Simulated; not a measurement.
Relaxing rubidium (fcc)

Computed with DFT, r2SCAN, plane waves (500 eV) with PAW, scalar-relativistic. The PAW files were generated under PBE, with cores re-solved for the functional.

k-point mesh 8×8×8, Fermi-Dirac smearing 0.1 eV, no spin polarisation. Cell and atoms relax.

Starting structure:

```yaml
crystal:
  lattice:
    - [0.0, 3.5183295318, 3.5183295318]
    - [3.5183295318, 0.0, 3.5183295318]
    - [3.5183295318, 3.5183295318, 0.0]
  atoms:
    - { symbol: Rb, position: [0.0, 0.0, 0.0] }
hamiltonian:
  xc: r2scan
  pseudopotentials:
    kind: paw
    paw:
      Rb: "pseudopotentials/Rb.paw"
basis:
  ecutwfc: 500
  fft_grid_basis: typed
kpoints:
  mp_grid: { grid: [8, 8, 8], shift: [0, 0, 0] }
magnetization:
  spin_polarized: false
scf:
  occupations: { method: fermi_dirac, width: 0.1 }
relax:
  max_steps: 60
  f_tol: 0.01
  cell: {}
```

What cell does the relaxation end in?

Fm-3m with a = 7.258 Å; 95.60 Å³ per atom against 87.10 at the start (9.8 %).

How much energy does the relaxation gain?

7.3 meV per atom.

Path of the relaxation (the plane waves are chosen anew near the end, which can shift the energy a little):

```json
{"step": "0", "E − E(final) (meV/atom)": "7.35", "V (Å³/atom)": "87.104", "P (GPa)": "0.29", "max force (eV/Å)": "0.000"}
{"step": "1", "E − E(final) (meV/atom)": "5.96", "V (Å³/atom)": "87.933", "P (GPa)": "0.26", "max force (eV/Å)": "0.000"}
{"step": "2", "E − E(final) (meV/atom)": "0.44", "V (Å³/atom)": "94.812", "P (GPa)": "0.02", "max force (eV/Å)": "0.000"}
{"step": "3", "E − E(final) (meV/atom)": "0.40", "V (Å³/atom)": "95.601", "P (GPa)": "0.00", "max force (eV/Å)": "0.000"}
{"step": "4", "E − E(final) (meV/atom)": "0.00", "V (Å³/atom)": "95.601", "P (GPa)": "0.00", "max force (eV/Å)": "0.000"}
```

Cost: the r2SCAN relaxation behind this took 31 s of wall time on one thread of Intel Xeon Platinum 8259CL (Skylake/Cascade Lake). Launch command: `dft run input.yaml --threads 1 --pin off --max-ram 3584MiB --backend cpu --events-out ev --progress --plain --runs-dir out`. The host was shared, so the time is rough. The program was a development build.
